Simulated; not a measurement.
The cell of Tl2Zn is invented: species swapped into a database cell of Gd2Tl (P6_3/mmc, No. 194), with Tl on the Gd sites and Zn on the Tl sites. Its size is a rough estimate.

```cif
data_structure
_symmetry_space_group_name_H-M 'P6_3/mmc'
_symmetry_Int_Tables_number 194
_cell_length_a 5.2267
_cell_length_b 5.2267
_cell_length_c 6.5201
_cell_angle_alpha 90.000
_cell_angle_beta 90.000
_cell_angle_gamma 120.000
_cell_volume 154.26
loop_
_atom_site_label
_atom_site_type_symbol
_atom_site_symmetry_multiplicity
_atom_site_Wyckoff_symbol
_atom_site_fract_x
_atom_site_fract_y
_atom_site_fract_z
_atom_site_occupancy
Zn1 Zn 2 c 0.33333 0.66667 0.25000 1
Tl1 Tl 2 d 0.33333 0.66667 0.75000 1
Tl2 Tl 2 a 0.00000 0.00000 0.00000 1
```

All numbers below come from DFT PBE, scalar-relativistic, plane waves, PAW. Cutoff 420 eV, Gaussian smearing, Γ-centred meshes. Cell and atoms relax first on a coarse mesh, the cell is then made exact in the group found at 0.06 to 0.08 Å, and last on a converged mesh; the steps can't lower the symmetry of their start. No spin polarisation.

A guess keeps its type if space group and coordination stay and the shape of the cell changes little (axis ratios within about 15 %, angles within 6°); the volume may change.

Problem. Does this structure survive the relaxation?

Solution. It keeps its type. The symmetry stays P6_3/mmc (No. 194). The end has the Ni2In type. The volume per atom grows by 5.7 %, from 25.7 to 27.2 Å³. The shortest distance goes from 3.02 Å (Tl–Zn) to 3.05 Å (Tl–Zn). The ratio c/a of the conventional cell changes by a factor of 1.02. Counting neighbours within 15 % of an atom's shortest distance, the start has Tl 11/14, Zn 11 and the end Tl 11/14, Zn 11.

The zero of energy is the elements' standard structures at the same level; no fitted shifts are applied.

Problem. At what energy does it end?

Solution. +0.16 eV/atom. The separate elements lie lower, so it is unstable against them.

The last run used a 6×6×6 mesh for its 6-atom cell and Gaussian smearing of 0.10 eV. Spin–orbit coupling, which can matter for Tl, is left out. Symmetry constrained the relaxation, so the result can be a saddle point. Another cell of the same search, in P-1, lies 87 meV/atom lower, so this cell isn't the stable form at this level.

In counts of neighbours, a slash parts the counts of unlike sites.

Time and hardware: 3 of the runs behind this (PBE cell relaxation; inputs of 6 to 12 atoms) took 7.2 s to 6.3 min of wall time each, on 1 to 4 threads of Intel Xeon 6975P-C (Granite Rapids). Launch command of the longest: `dft run input.yaml --threads 4 --pin off --max-ram 10240MiB --backend cpu --events-out ev --progress --plain --runs-dir out`. The hosts were shared, and the program was a development build.
